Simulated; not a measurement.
**YSb (zincblende): gap against strain (xy shear, engineering strain (angle))**

YSb in the zincblende structure, relaxed with r2SCAN, then strained (xy shear, engineering strain (angle); angles, axes as in the cell below) with the atoms relaxed again within the symmetry that is left. Space group F-43m (No. 216), cubic; a = 6.937 Å in the conventional setting, 41.72 Å³ an atom. Y is surrounded by 4 Sb at 3.00 Å; Sb is surrounded by 4 Y at 3.00 Å. These are computed values for a spin-unpolarised cell that may be hypothetical; none is a measurement.

```
Y Sb
1.0
     0.00000    3.46826    3.46826
     3.46826    0.00000    3.46826
     3.46826    3.46826    0.00000
Y Sb
1 1
Direct
  0.00000 0.00000 0.00000
  0.25000 0.25000 0.25000
```

Gaps are the least over each mesh (PBE 6×6×6, r2SCAN 6×6×6, HSE06 4×4×4 when unstrained) and the special points, which keep their unstrained names; stress is the change from the unstrained cell, compression positive.

```tsv
strain (%)	gap, PBE (eV)	gap, r2SCAN (eV)	gap, HSE06 (eV)	edges, HSE06	xy stress, r2SCAN (GPa)	energy rise, r2SCAN (meV/atom)
-5.01	1.300	1.586	1.920	X	+0.39	2.5
-2.47	1.385	1.675	2.017	X	+0.19	0.6
0.0	1.458	1.752	2.101	X	0.00	0.0
+1.85	1.404	1.695	2.039	X	-0.14	0.3
+3.62	1.348	1.636	1.974	X	-0.28	1.3
+4.37	1.322	1.609	1.945	X	-0.34	1.9
+4.56	1.316	1.602	1.938	X	-0.35	2.1
+5.36	1.287	1.573	1.905	X	-0.42	2.9
```

Spin-orbit coupling is left out, which matters wherever the heavy atoms make up the band edges.

The meshes of the hybrids are coarse, so their gaps aren't converged to the digits shown.

Wall-clock times with 2 atoms in the input: PBE single point (8 runs), 1.4 to 6.9 s each; r2SCAN single point (8 runs), 3.1 to 13 s each; HSE06 single point (8 runs), 21 s to 3.1 min each. They ran on 2 to 4 threads of various Arm Neoverse and Intel Xeon processors (where recorded). Each time covers all that its run computed. Some hosts were shared, so the times are rough. The program was a development build.
